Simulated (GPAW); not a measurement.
Runs of GPAW 26.7.0 on Hf. Symmetry: Pm-3m, No. 221, cubic system. The conventional cell has a = 2.914 Å, b = 2.914 Å, c = 2.914 Å, α = 90.00°, β = 90.00°, γ = 90.00°. Around Hf (site symmetry m-3m) lie 6 Hf at 2.91 Å. The cell was built by a generator and needn't be a form met in nature.

| level | gap on the mesh (eV) | pressure (GPa) | relaxed volume (Å³/atom) |
| --- | --- | --- | --- |
| revPBE+D3(op) | none | 0.0 | 24.44 |
| revPBE+D3 | none | 0.0 | 24.57 |
| revPBE | none | 0.0 | (b) |
| revPBE+D3(BJ) | none | 0.0 | 23.95 |
| revPBE+D3(BJ)+ATM | none | 0.0 | (a) |

Alike in all rows: task relaxation of cell and atoms; potentials or basis the program's PAW data sets (release 1.2.1) made for this functional, pw; no spin polarisation; cell relaxed; k mesh 9 × 9 × 9; cutoff (eV) 600; smearing fermi-dirac 0.05 eV.

**Question.** Estimate the missing entries.

**Answer.** (a) 24.07; (b) 25.49.

Caveats: the real-space grid changes only in steps as the cell moves; pairwise dispersion overbinds metals, which lowers pressure and volume (some runs).

A k mesh can miss the band edges, and the runs leave out spin-orbit coupling on Hf.

A gap of «none» marks a metal or a gap under the smearing width.

Timing: 5 timed runs behind this needed 18 to 19 s of wall time each (median 19 s), on one thread of Arm Neoverse V2. Of these: revPBE+D3 cell relaxation, 18 s; revPBE+D3(BJ) cell relaxation, 19 s; revPBE cell relaxation, 19 s. The times give a sense of scale, and aren't a controlled comparison. The hosts were shared with other jobs.
